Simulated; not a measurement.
Level of theory: DFT PBE, scalar-relativistic, plane waves, PAW. Settings: cutoff 420 eV, Γ-centred meshes spaced at most about 0.3 Å⁻¹, and about 0.25 Å⁻¹ or finer for metals (2π included), Gaussian smearing. No spin polarisation.

Temperature and zero-point effects are left out.

Two relaxed structures of Li3Ga2Sb3:

A.

```cif
data_structure
_symmetry_space_group_name_H-M 'Pm-3m'
_symmetry_Int_Tables_number 221
_cell_length_a 5.6705
_cell_length_b 5.6705
_cell_length_c 5.6705
_cell_angle_alpha 90.000
_cell_angle_beta 90.000
_cell_angle_gamma 90.000
_cell_volume 182.34
loop_
_atom_site_label
_atom_site_type_symbol
_atom_site_symmetry_multiplicity
_atom_site_Wyckoff_symbol
_atom_site_fract_x
_atom_site_fract_y
_atom_site_fract_z
_atom_site_occupancy
Li1 Li 3 c 0.00000 0.50000 0.50000 1
Ga1 Ga 1 a 0.00000 0.00000 0.00000 1
Ga2 Ga 1 b 0.50000 0.50000 0.50000 1
Sb1 Sb 3 d 0.50000 0.00000 0.00000 1
```

B.

```cif
data_structure
_symmetry_space_group_name_H-M 'P4mm'
_symmetry_Int_Tables_number 99
_cell_length_a 5.1146
_cell_length_b 5.1146
_cell_length_c 8.1157
_cell_angle_alpha 90.000
_cell_angle_beta 90.000
_cell_angle_gamma 90.000
_cell_volume 212.30
loop_
_atom_site_label
_atom_site_type_symbol
_atom_site_symmetry_multiplicity
_atom_site_Wyckoff_symbol
_atom_site_fract_x
_atom_site_fract_y
_atom_site_fract_z
_atom_site_occupancy
Li1 Li 2 c 0.00000 0.50000 0.63793 1
Li2 Li 1 a 0.00000 0.00000 0.11219 1
Ga1 Ga 2 c 0.00000 0.50000 0.30783 1
Sb1 Sb 1 a 0.00000 0.00000 0.45645 1
Sb2 Sb 2 c 0.00000 0.50000 0.97452 1
```

**Question.** Which would you expect to be lower, and how large is the difference?

**Answer.** B is lower, by 26 meV/atom. A has space group Pm-3m (No. 221), 22.8 Å³/atom and no gap on its mesh; B has space group P4mm (No. 99), 26.5 Å³/atom and no gap. Counting Sb atoms around Ga and Li (those within 1.25 times the shortest such distance or 1.15 times the sum of covalent radii, 1.27 where that leaves under three; the shortest distance is added where it exceeds 1.18 times the sum of covalent radii; a slash parts the counts of unlike sites), A has Li 4, Ga 6/12 from 4.0 Å and B has Li 3/5, Ga 3. The lower one is the more open, so pressure narrows the difference. In A, around Li lie 2 Ga at 2.84 Å and 4 Sb at 2.84 Å; Ga on its first site has 6 Sb at 2.84 Å; Sb has 2 Ga at 2.84 Å and 4 Li at 2.84 Å; 1 more site not described. In B, Li on a site of symmetry 2mm has 1 Ga at 2.68 Å, 1 Sb at 2.73 Å and 2 Sb at 2.95 Å; around Ga lie 1 Li at 2.68 Å, 3 Sb at 2.71–2.83 Å and 2 Li at 3.01 Å; Sb on a site of symmetry 4mm is surrounded by 5 Li at 2.79–2.95 Å and 4 Ga at 2.83 Å; 2 more sites not described. Both come from invented guesses.

The k mesh leaves some 4 meV/atom of noise in the energy of each metallic cell. Spin–orbit coupling, which can matter for Sb, is left out. Cells relaxed within their symmetry can be saddle points.
